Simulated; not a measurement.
NiOS, NiOSe, NiOTe: one prototype (Janus 1T monolayer), with S, Se, Te on the same site. Each was relaxed with r2SCAN, and the gaps are read on those cells (d direct, i indirect). All cells are spin-unpolarised, without nuclear motion, and some may be hypothetical.

(1) Order them by the r2SCAN gap, smallest first (an overlap counts as negative).
A. NiOS
B. NiOSe
C. NiOTe

(2) And by the lattice length a, shortest first.
A. NiOTe
B. NiOSe
C. NiOS

Answers

(1) C (-1.18 eV), B (0.08 eV), A (0.54 eV).

(2) C (3.048 Å), B (3.142 Å), A (3.197 Å).

Spin-orbit coupling is left out, which matters wherever the heavy atoms make up the band edges.

Where bands overlap the cell is a metal at that level, and these k meshes limit energies, forces and stress.

For some runs the program warns that the potential is rough where the density is thin, which bears on empty states near the vacuum.

Run times: 12 timed runs behind this (inputs of 3 atoms) needed 6.3 to 98 s of wall time each (median 23 s), on 4 threads of Arm Neoverse N1 or Intel Xeon Platinum 8259CL (Skylake/Cascade Lake). The hosts were shared, and the program was a development build.
